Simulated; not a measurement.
# LuBeSi4: competing structures

These are results of an electronic-structure code, DFT PBE, scalar-relativistic, plane waves, PAW, not measurements. Settings: cutoff 420 eV, Γ-centred meshes spaced at most about 0.3 Å⁻¹, and about 0.25 Å⁻¹ or finer for metals (2π included), Gaussian smearing. No spin polarisation.

Formation energies are uncorrected and refer to the elements' standard structures at the same level.

Temperature and zero-point effects are left out. Larger cells and other orderings weren't all tried, so the list isn't exhaustive.

Invented guesses were relaxed alike, and ends that match in structure were merged. ΔE counts from the first row. Coordination counts Si atoms around Be and Lu (those within 1.25 times the shortest such distance or 1.15 times the sum of covalent radii; the shortest distance is added where it is long for a bond). The ends were matched against large subsets of the Crystallography Open Database and the Materials Project, so a missing match doesn't prove that a structure is unreported.

```tsv
#	reached from	type and space group	atoms	Å³/atom	coordination	ΔE (meV/atom)	gap on mesh (eV)	in databases
1	random cell	P4/mmm (No. 123)	6	16.4	Lu 8, Be 8	0	0.00	no match
2	Be4SiNi type (F-43m)	F-43m (No. 216)	6	15.2	Lu 12, Be 12 from 3.0 Å	165	0.00	no match
3	random cell	P4mm (No. 99)	6	18.7	Lu 8, Be 4	296	0.00	no match
4	TaTiTe4 type (P-3m1)	P-3m1 (No. 164)	6	16.1	Lu 6, Be 6	329	0.00	no match
5	random cell	F-43m (No. 216)	6	22.1	Lu 12, Be 4	435	0.00	no match
6	random cell	P6/mmm (No. 191)	6	31.9	Lu 8, Be 2	1255	0.00	no match
```

The lowest: Space group P4/mmm (No. 123), tetragonal, a = 3.662 Å, c = 7.358 Å. Lu has 8 Si at 2.87 Å; Be has 8 Si at 2.34 Å; around Si lie 2 Be at 2.34 Å, 4 Si at 2.59 Å, 2 Lu at 2.87 Å and 1 Si at 2.93 Å. Its energy over the elements is −0.05 eV/atom. A negative formation energy is needed for stability but isn't enough: competing phases decide. An observed structure of this formula, if there is one, may be missing.

Space group P4/mmm (No. 123). a = 3.662 Å, b = 3.662 Å, c = 7.358 Å, α = 90.00°, β = 90.00°, γ = 90.00°
```tsv
atom	site	symmetry	x	y	z
Lu	1b	4/mmm	0.0000	0.0000	0.5000
Be	1c	4/mmm	0.5000	0.5000	0.0000
Si	4i	2mm.	0.0000	0.5000	0.8010
```

The second: Space group F-43m (No. 216), cubic, a = 7.153 Å. Lu is surrounded by 12 Si at 2.97 Å and 4 Be at 3.10 Å; Be has 12 Si at 2.96 Å and 4 Lu at 3.10 Å; around Si lie 6 Si at 2.51–2.55 Å, 3 Be at 2.96 Å and 3 Lu at 2.97 Å. Counting Si atoms around Be and Lu, the first has Lu 8, Be 8 and the second has Lu 12, Be 12 from 3.0 Å. The second holds Si–Si bonds in all directions (shortest 2.51 Å); in the first the shortest Si–Si distance is 2.59 Å, near bonding range too. Cells relaxed within their symmetry can be saddle points.

```cif
data_structure
_symmetry_space_group_name_H-M 'F-43m'
_symmetry_Int_Tables_number 216
_cell_length_a 7.1531
_cell_length_b 7.1531
_cell_length_c 7.1531
_cell_angle_alpha 90.000
_cell_angle_beta 90.000
_cell_angle_gamma 90.000
_cell_volume 366.00
loop_
_atom_site_label
_atom_site_type_symbol
_atom_site_symmetry_multiplicity
_atom_site_Wyckoff_symbol
_atom_site_fract_x
_atom_site_fract_y
_atom_site_fract_z
_atom_site_occupancy
Lu1 Lu 4 a 0.00000 0.00000 0.00000 1
Be1 Be 4 d 0.25000 0.25000 0.75000 1
Si1 Si 16 e 0.87606 0.37606 0.87606 1
```

Some structure types and database cells were kept out of the candidates from the start, so a known form may be missing.
